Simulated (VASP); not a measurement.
# TiN (a cell with a defect) in VASP: relaxation of cell and atoms with PBE

Aim: the relaxation of cell and atoms of TiN (a cell with a defect) with PBE.

All numbers are computed with VASP 6.6.1; they aren't measurements. Logs are shortened: lines on timing, memory, paths and dates and some standing lists are left out, and cuts for length are marked.

**1. The crystal as given**

The cell holds a defect, 6 atoms: a = 4.240 Å, b = 4.240 Å, c = 4.240 Å, α = 90.00°, β = 90.00°, γ = 90.00°.

The cell was built by a generator and needn't be a form met in nature.

**2. Relaxation of cell and atoms, PBE**

INCAR reads:

```
ALGO = Normal
EDIFF = 1E-6
EDIFFG = -0.02
ENCUT = 600
GGA = PE
IBRION = 2
ISIF = 3
ISMEAR = 1
KPAR = 4
LASPH = T
LCHARG = F
LREAL = F
LWAVE = F
NELM = 100
NSW = 60
PREC = Accurate
SIGMA = 0.2
```

KPOINTS reads:

```
k-points
0
Gamma
  10 10 10
```

POSCAR reads:

```
TiN
1.0
    4.2400000000      0.0000000000      0.0000000000
    0.0000000000      4.2400000000      0.0000000000
    0.0000000000      0.0000000000      4.2400000000
Ti N
3 3
Direct
    0.0000000000      0.5000000000      0.5000000000
    0.5000000000      0.0000000000      0.5000000000
    0.5000000000      0.5000000000      0.0000000000
    0.5000000000      0.0000000000      0.0000000000
    0.0000000000      0.5000000000      0.0000000000
    0.0000000000      0.0000000000      0.5000000000
```

Potentials or basis: VASP PAW PBE potentials, release 64 (Ti_sv, N).

Launch:

```bash
> cat potpaw_PBE.64/Ti_sv/POTCAR potpaw_PBE.64/N/POTCAR > POTCAR
> mpirun -np 4 vasp_std > vasp.out
```

OUTCAR:

```text
EDIFF = 1E-6
   EDIFFG = -0.02
   ENCUT = 600
   GGA = PE
   IBRION = 2
   ISIF = 3
   ISMEAR = 1
   LASPH = T
   LREAL = F
   NELM = 100
   NSW = 60
   PREC = Accurate

 ion  position               nearest neighbor table
   1  0.000  0.500  0.500-   5 2.12   6 2.12   5 2.12   6 2.12
   2  0.500  0.000  0.500-   4 2.12   6 2.12   4 2.12   6 2.12
   3  0.500  0.500  0.000-   4 2.12   5 2.12   4 2.12   5 2.12
   4  0.500  0.000  0.000-   2 2.12   3 2.12   2 2.12   3 2.12
   5  0.000  0.500  0.000-   1 2.12   3 2.12   1 2.12   3 2.12
   6  0.000  0.000  0.500-   1 2.12   2 2.12   1 2.12   2 2.12

  LATTYP: Found a simple cubic cell.
 ALAT       =     4.2400000000

  Lattice vectors:

 A1 = (   4.2400000000,   0.0000000000,   0.0000000000)
 A2 = (   0.0000000000,   4.2400000000,   0.0000000000)
 A3 = (   0.0000000000,   0.0000000000,   4.2400000000)

Analysis of symmetry for initial positions (statically):
=====================================================================
 Subroutine PRICEL returns:
 Original cell was already a primitive cell.

 Routine SETGRP: Setting up the symmetry group for a
 simple cubic supercell.

 Subroutine GETGRP returns: Found 48 space group operations
 (whereof 48 operations were pure point group operations)
 out of a pool of 48 trial point group operations.

The static configuration has the point symmetry O_h .

Analysis of symmetry for dynamics (positions and initial velocities):
=====================================================================
 Subroutine PRICEL returns:
 Original cell was already a primitive cell.

 Routine SETGRP: Setting up the symmetry group for a
 simple cubic supercell.

 Subroutine GETGRP returns: Found 48 space group operations
 (whereof 48 operations were pure point group operations)
 out of a pool of 48 trial point group operations.

The dynamic configuration has the point symmetry O_h .

 Subroutine INISYM returns: Found 48 space group operations
 (whereof 48 operations are pure point group operations),
 and found     1 'primitive' translations

----------------------------------------------------------------------------------------

                                     Primitive cell

  volume of cell :      76.2250

  direct lattice vectors                    reciprocal lattice vectors
     4.240000000  0.000000000  0.000000000     0.235849057  0.000000000  0.000000000
     0.000000000  4.240000000  0.000000000     0.000000000  0.235849057  0.000000000
     0.000000000  0.000000000  4.240000000     0.000000000  0.000000000  0.235849057

  length of vectors
     4.240000000  4.240000000  4.240000000     0.235849057  0.235849057  0.235849057

  position of ions in fractional coordinates (direct lattice)
     0.000000000  0.500000000  0.500000000
     0.500000000  0.000000000  0.500000000
     0.500000000  0.500000000  0.000000000
     0.500000000  0.000000000  0.000000000
     0.000000000  0.500000000  0.000000000
     0.000000000  0.000000000  0.500000000

  ion indices of the primitive-cell ions
   primitive index   ion index
                 1           1
                 2           2
                 3           3
                 4           4
                 5           5
                 6           6

----------------------------------------------------------------------------------------

 KPOINTS: k-points

Automatic generation of k-mesh.
 Grid dimensions read from file:
 generate k-points for:   10   10   10

 Generating k-lattice:

  Cartesian coordinates                     Fractional coordinates (reciprocal lattice)
     0.023584906  0.000000000  0.000000000     0.100000000  0.000000000  0.000000000
     0.000000000  0.023584906  0.000000000     0.000000000  0.100000000  0.000000000
     0.000000000  0.000000000  0.023584906     0.000000000  0.000000000  0.100000000

  Length of vectors
     0.023584906  0.023584906  0.023584906

  Shift w.r.t. Gamma in fractional coordinates (k-lattice)
     0.000000000  0.000000000  0.000000000

 Subroutine IBZKPT returns following result:
 ===========================================

 Found     56 irreducible k-points:

 Following reciprocal coordinates:
            Coordinates               Weight
  0.000000  0.000000  0.000000      1.000000
  0.100000  0.000000  0.000000      6.000000
  0.200000  0.000000  0.000000      6.000000
  0.300000  0.000000  0.000000      6.000000
  0.400000  0.000000  0.000000      6.000000
  0.500000  0.000000  0.000000      3.000000
[... 16 lines left out ...]
  0.200000  0.100000  0.100000     24.000000
  0.300000  0.100000  0.100000     24.000000
 [... further k-points ...]
   k-points           NKPTS =     56   k-points in BZ     NKDIM =     56   number of bands    NBANDS=     30
   number of dos      NEDOS =    301   number of ions     NIONS =      6
   total plane-waves  NPLWV =  46656
   dimension x,y,z NGX =    36 NGY =   36 NGZ =   36
   dimension x,y,z NGXF=    72 NGYF=   72 NGZF=   72
   ions per type =               3   3
   NGX,Y,Z   is equivalent  to a cutoff of  14.12, 14.12, 14.12 a.u.
   NGXF,Y,Z  is equivalent  to a cutoff of  28.23, 28.23, 28.23 a.u.
 SYSTEM =  unknown system
   PREC   = accura    normal or accurate (medium, high low for compatibility)
   ISTART =      0    job   : 0-new  1-cont  2-samecut
   ICHARG =      2    charge: 1-file 2-atom 10-const
   ISPIN  =      1    spin polarized calculation?
   LNONCOLLINEAR =      F non collinear calculations
   LSORBIT =      F    spin-orbit coupling
   LASPH  =      T    aspherical Exc in radial PAW
   ENCUT  =  600.0 eV  44.10 Ry    6.64 a.u.   8.47  8.47  8.47*2*pi/ulx,y,z
   NELM   =    100;   NELMIN=  2; NELMDL= -5     # of ELM steps
   EDIFF  = 0.1E-05   stopping-criterion for ELM
   LREAL  =      F    real-space projection
   EDIFFG = -.2E-01   stopping-criterion for IOM
   NSW    =     60    number of steps for IOM
   IBRION =      2    ionic relax: 0-MD 1-quasi-New 2-CG
   NFREE  =      1    steps in history (QN), initial steepest desc. (CG)
   ISIF   =      3    stress and relaxation
   ISYM   =      2    0-nonsym 1-usesym 2-fastsym
   POTIM  = 0.5000    time-step for ionic-motion
   TEBEG  =    0.0;   TEEND  =   0.0 temperature during run
   PSTRESS=    0.0 pullay stress
   NELECT =      51.0000    total number of electrons
   NUPDOWN=      -1.0000    fix difference up-down
   EMIN   =  10.00;   EMAX   =-10.00  energy-range for DOS
   EFERMI =   0.00;   METHOD = LEGACY
   ISMEAR =     1;   SIGMA  =   0.20  broadening in eV -4-tet -1-fermi 0-gaus
   EFERMI_NEDOS =   21; number of points for ismear=-14 and -15
   IALGO  =     38    algorithm
   IMIX   =      4    mixing-type and parameters
     AMIX     =   0.40;   BMIX     =  1.00
     AMIX_MAG =   1.60;   BMIX_MAG =  1.00
  volume/ion in A,a.u.               =      12.70        85.73
  Fermi-wavevector in a.u.,A,eV,Ry     =   1.431855  2.705814 27.894782  2.050209
  Thomas-Fermi vector in A             =   2.551546
   LORBIT       =      0    0 simple, 1 ext, 2 COOP (PROOUT), +10 PAW based schemes
   GGA     = PE    functional components
   LHFCALC =     F    Hartree Fock is set to
   AEXX    =    0.0000 exact exchange contribution
   IVDW    =     0    specifies the selected vdW correction
   LEPSILON=     F    determine dielectric tensor
   LRPA    =     F    only Hartree local field effects (RPA)
 conjugate gradient relaxation of ions
 non-spin polarized calculation
 Methfessel and Paxton  Order N= 1 SIGMA  =   0.20
  energy-cutoff  :      600.00
  volume of cell :       76.23
 maximum number of plane-waves:      2562
 NGX is ok and might be reduce to    36
   NGX = 17   NGY = 17   NGZ = 17

--------------------------------------- Ionic step        1  -------------------------------------------

 number of electron      50.9999988 magnetization

 Free energy of the ion-electron system (eV)
  ---------------------------------------------------
  ext. energy  EPLUGINS =         0.00000000
  ---------------------------------------------------
  free energy    TOTEN  =       -52.46109703 eV

  energy without entropy =      -52.46127131  energy(sigma->0) =      -52.46115512

------------------------ aborting loop because EDIFF is reached ----------------------------------------

  FORCE on cell =-STRESS in cart. coord.  units (eV):
  Direction    XX          YY          ZZ          XY          YZ          ZX
  --------------------------------------------------------------------------------------
  -------------------------------------------------------------------------------------
  Total       -6.6737798     -6.6737798     -6.6737798     -0.0000000      0.0000000     -0.0000000
  in kB     -140.2764880   -140.2764880   -140.2764880     -0.0000000      0.0000000     -0.0000000
  external PRESSURE =    -140.2764880 kB  Pullay stress =       0.0000000 kB
[... 65 lines left out ...]
  energy  without entropy=      -52.4012508074  energy(sigma->0) =      -52.39920861

--------------------------------------- Ionic step        3  -------------------------------------------

 number of electron      51.0000012 magnetization

 Free energy of the ion-electron system (eV)
  ---------------------------------------------------
  ext. energy  EPLUGINS =         0.00000000
  ---------------------------------------------------
  free energy    TOTEN  =       -52.73987430 eV

  energy without entropy =      -52.74126281  energy(sigma->0) =      -52.74033714

 E-fermi :   7.1298     XC(G=0): -11.7804

 val. band max:        7.1242954548   @ k =   0.5000   0.4000   0.3000
 cond. band min:       7.1337757080   @ k =   0.1000   0.1000   0.1000
 fundamental gap:      0.0094802531
 Fermi energy:         7.1297622483

 k-point     1 :       0.0000    0.0000    0.0000
  band No.  band energies     occupation
      1     -49.5963      2.00000
      2     -49.4748      2.00000
      3     -49.4748      2.00000
      4     -26.0506      2.00000
      5     -26.0506      2.00000
      6     -26.0506      2.00000
[... 781 lines left out ...]
     29       9.0044     -0.00000
     30       9.1594     -0.00000

 [... further k-points ...]

------------------------ aborting loop because EDIFF is reached ----------------------------------------

  FORCE on cell =-STRESS in cart. coord.  units (eV):
  Direction    XX          YY          ZZ          XY          YZ          ZX
  --------------------------------------------------------------------------------------
  -------------------------------------------------------------------------------------
  Total       -0.1103006     -0.1103006     -0.1103006      0.0000000      0.0000000     -0.0000000
  in kB       -2.5109252     -2.5109252     -2.5109252      0.0000000      0.0000000     -0.0000000
  external PRESSURE =      -2.5109252 kB  Pullay stress =       0.0000000 kB
[... 21 lines left out ...]
  FREE ENERGIE OF THE ION-ELECTRON SYSTEM (eV)
  ---------------------------------------------------
  free  energy   TOTEN  =       -52.7398742997 eV

  energy  without entropy=      -52.7412628065  energy(sigma->0) =      -52.74033714

 reached required accuracy - stopping structural energy minimisation
```

Wall time 1.9 min (4 MPI ranks of Intel Xeon Platinum 8259CL at 2.50GHz (Skylake/Cascade Lake), shared host); peak memory 0.29 GiB.

Results:

```yaml
Free_energy: -52.7399 eV
Relaxed_volume: 11.73 Å³/atom
Relaxed_cell: a = 4.129 Å, b = 4.129 Å, c = 4.129 Å, α = 90.00°, β = 90.00°, γ = 90.00°
Space_group_after_relaxing_to_0.05_Å: Pm-3m (No. 221)
Energy_gained_by_relaxing: 46.5 meV/atom
Ionic_steps: 3
Pressure_after_relaxing: -0.3 GPa
Band_gap_on_the_k_mesh: none (metal or under the smearing width)
```

The path:
```tsv
step	energy change (eV)	largest force (eV/Å)	pressure (GPa)	volume (Å³)
1	0.0000	0.0000	-14.03	76.23
2	0.0629	0.0000	20.73	64.60
3	-0.2788	0.0000	-0.25	70.38
```

Final structure:
```yaml
crystal:
  lattice:
    - [4.12875, 0.00000, 0.00000]
    - [0.00000, 4.12875, 0.00000]
    - [0.00000, 0.00000, 4.12875]
  atoms:
    - { symbol: Ti, position: [0.00000, 0.50000, 0.50000] }
    - { symbol: Ti, position: [0.50000, 0.00000, 0.50000] }
    - { symbol: Ti, position: [0.50000, 0.50000, 0.00000] }
    - { symbol: N, position: [0.50000, 0.00000, 0.00000] }
    - { symbol: N, position: [0.00000, 0.50000, 0.00000] }
    - { symbol: N, position: [0.00000, 0.00000, 0.50000] }
```

Levels at points of the mesh, in eV from the Fermi level:
```tsv
k point	band 21	band 22	band 23	band 24	band 25	band 26	band 27	band 28	band 29	band 30
(0.00, 0.00, 0.00)	-1.02	-1.02	-0.91	-0.91	-0.91	0.25	0.25	0.25	2.00	2.00
(0.50, 0.00, 0.00)	-1.86	-1.86	-1.16	-0.91	-0.91	-0.58	1.04	1.04	1.50	1.59
(0.50, 0.50, 0.00)	-2.74	-2.50	-2.50	-1.06	-0.29	0.49	0.49	0.76	2.25	2.63
(0.50, 0.50, 0.50)	-4.00	-4.00	-0.14	-0.14	-0.03	-0.03	-0.03	0.52	3.07	3.07
```
